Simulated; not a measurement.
**Structures of Li$_{3}$H: which is lowest?**

Plane-wave DFT with scalar-relativistic PAW potentials, cutoff 420 eV, Γ-centred meshes chosen by cell and gap, Gaussian smearing with energies taken to zero width. Every cell was relaxed (cell and atoms) in a run of its own, within the symmetry of its start. Functional: PBE.

Relaxed structures (starts from databases or built by putting these elements on another compound's sites):
A. Pm-3m, 4 atoms in the computed cell, a = 3.890 Å; sites (symmetry × multiplicity) Li 4/mm.m × 3, H m-3m × 1; start: built
B. P6_322, 8 atoms in the computed cell, a = 5.090 Å, c = 4.851 Å; sites (symmetry × multiplicity) Li .2. × 6, H 3.2 × 2; start: built
C. Pmm2, 8 atoms in the computed cell, a = 3.052 Å, b = 9.541 Å, c = 4.034 Å; sites (symmetry × multiplicity) Li m.. × 2 + m.. × 2 + mm2 × 1 + mm2 × 1, H mm2 × 1 + mm2 × 1; start: built

Q: Rank them by energy. Could pressure change the order?

A:
| structure | group | E − E(lowest) (meV/atom) | V (Å³/atom) | gap on mesh (eV) |
| --- | --- | --- | --- | --- |
| C | Pmm2 | 0.0 | 14.68 | 0.00 |
| B | P6_322 | 28.2 | 13.61 | 0.00 |
| A | Pm-3m | 317 | 14.72 | 0.00 |

C is lowest, 28 meV/atom under B. B is denser by 1.07 Å³/atom, so pressure favours it: ΔE/ΔV, with ΔE in eV and 1 eV/Å³ = 160.2 GPa, gives about 4.2 GPa for equal enthalpy if both cells were rigid, a rough figure since the two compress differently. Other structures may lie lower than all of these, and vibrations aren't counted.

Run times: 3 timed runs behind this (PBE cell relaxation; inputs of 4 to 8 atoms) needed 11 s to 3.2 min of wall time each, on one thread of Arm Neoverse V1. Launch command: `dft run input.yaml --threads 1 --pin off --max-ram 2560MiB --backend cpu --events-out ev --progress --plain --runs-dir out`. The hosts were shared, so the times are rough. The program was a development build.
